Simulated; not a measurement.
Theory: DFT PBE, scalar-relativistic, plane waves, PAW. All cells share a 420 eV cutoff and Γ-centred k meshes spaced about 0.3 Å⁻¹ or finer (0.25 for metals, 2π included). These runs have no spin polarisation.

This relaxed Mo₅Rh cell comes from a structure search over trial cells.

```cif
data_structure
_symmetry_space_group_name_H-M 'P4/nmm:1'
_symmetry_Int_Tables_number 129
_cell_length_a 3.1840
_cell_length_b 3.1840
_cell_length_c 18.4421
_cell_angle_alpha 90.000
_cell_angle_beta 90.000
_cell_angle_gamma 90.000
_cell_volume 186.96
loop_
_atom_site_label
_atom_site_type_symbol
_atom_site_symmetry_multiplicity
_atom_site_Wyckoff_symbol
_atom_site_fract_x
_atom_site_fract_y
_atom_site_fract_z
_atom_site_occupancy
Mo1 Mo 2 c 0.00000 0.50000 0.11511 1
Mo2 Mo 2 c 0.50000 0.00000 0.20213 1
Mo3 Mo 2 c 0.50000 0.00000 0.71458 1
Mo4 Mo 2 c 0.00000 0.50000 0.62671 1
Mo5 Mo 2 c 0.50000 0.00000 0.54354 1
Rh1 Rh 2 c 0.50000 0.00000 0.04527 1
```

Task: Is it a true minimum?

Result: As far as tested, yes. The phonons at Γ show no imaginary mode. (Phonon run: 10×10×2 k mesh, Gaussian smearing of 0.10 eV.) After random moves of the atoms it relaxes back. Other q points weren't tested. The optical modes at Γ run from 53 to 253 cm⁻¹. Around Mo on its first site lie 4 Rh at 2.59 Å, 4 Mo at 2.76 Å, 1 Rh at 2.96 Å and 5 Mo at 3.14–3.18 Å; around Mo on its second site lie 8 Mo at 2.73–2.76 Å, 1 Rh at 2.89 Å and 5 Mo at 3.16–3.18 Å; Mo on its third site has 8 Mo at 2.73–2.77 Å and 6 Mo at 3.14–3.18 Å; Rh has 4 Mo at 2.59 Å, 4 Rh at 2.80 Å, 2 Mo at 2.89–2.96 Å and 4 Rh at 3.18 Å; 2 more sites not described.

Phonons of metals hang on the k mesh and the smearing.

Wall time of the runs, where recorded: PBE cell relaxation (12 atoms), 4.7 min on one thread; PBE phonon run, 12 min on 3 threads. They ran on Intel Xeon Platinum 8259CL (Skylake/Cascade Lake). Launch command of the longer: `dft run input.yaml --threads 3 --pin off --max-ram 7680MiB --backend cpu --events-out ev --progress --plain --runs-dir out`. Each time covers all that its run computed. The hosts were shared with other jobs. The program was a development build.
